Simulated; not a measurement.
How settings move the G0W0 gap of LiGaO2 (ordering on rocksalt)

LiGaO2, ordered on the rocksalt lattice (R-3m) with 4 atoms a cell, relaxed with r2SCAN; one-shot G0W0 without spin-orbit coupling. These are computed values for a spin-unpolarised cell that may be hypothetical; none is a measurement.

```cif
data_structure
_symmetry_space_group_name_H-M 'R-3m:H'
_symmetry_Int_Tables_number 166
_cell_length_a 2.9077
_cell_length_b 2.9077
_cell_length_c 14.4071
_cell_angle_alpha 90.000
_cell_angle_beta 90.000
_cell_angle_gamma 120.000
_cell_volume 105.49
loop_
_atom_site_label
_atom_site_type_symbol
_atom_site_symmetry_multiplicity
_atom_site_Wyckoff_symbol
_atom_site_fract_x
_atom_site_fract_y
_atom_site_fract_z
_atom_site_occupancy
Li1 Li 3 a 0.00000 0.00000 0.00000 1
Ga1 Ga 3 b 0.33333 0.66667 0.16667 1
O1 O 6 c 0.00000 0.00000 0.24149 1
```

Gaps are read over the mesh points alone. G0W0 values are finite-basis, finite-mesh values.
```tsv
start	potentials	frequency model	mesh	empty bands	screening cutoff (eV)	Kohn-Sham gap (eV)	G0W0 gap (eV)	rough cost
PBE	PAW	contour deformation	6×6×6	57	80	4.17	6.06	4 core-minutes
PBE	PAW	contour deformation	6×6×6	132	140	4.17	6.18	10 core-minutes
PBE	PAW	contour deformation	6×6×6	242	210	4.17	6.20	25 core-minutes
HSE06	PAW	contour deformation	6×6×6	132	140	5.93	7.01	15 core-minutes
LDA	PAW	contour deformation	6×6×6	132	140	4.09	6.19	8 core-minutes
r2SCAN	PAW	contour deformation	6×6×6	132	140	4.89	6.60	10 core-minutes
PBE	PAW	Godby-Needs pole	6×6×6	132	140	4.17	6.18	11 core-minutes
```

The quasiparticle gap on this mesh is 6.20 eV (k = (1/3, -1/2, -1/2) to Γ), against 4.17 eV from PBE: +2.03 eV. Renormalisation factors Z lie between 0.77 and 0.84.

Raising bands and cutoff together moves the gap by +0.12 eV (80 to 140 eV), then +0.02 eV (140 to 210 eV); the last step is small, which bounds nothing strictly. Starting from HSE06 (5.93 eV against PBE's 4.17 eV) gives 7.01 eV, +0.83 eV from G0W0@PBE at the same screening cutoff. Starting from LDA (4.09 eV against PBE's 4.17 eV) gives 6.19 eV, +0.01 eV from G0W0@PBE at the same screening cutoff. Starting from r2SCAN (4.89 eV against PBE's 4.17 eV) gives 6.60 eV, +0.42 eV from G0W0@PBE at the same screening cutoff. The Godby-Needs plasmon pole differs from contour deformation by 0.00 eV. r2SCAN runs take a wave cutoff of 500 eV.

Coordinates of k points refer to the reciprocal vectors of the primitive cell of the runs.

With a shallow d shell on the cation, G0W0 converges slowly in bands and cutoff, so these values are in doubt.

Hardware used for the timed runs behind this: 2 threads of Intel Xeon Platinum 8375C (Ice Lake). The hosts were shared with other jobs. The program was a development build.
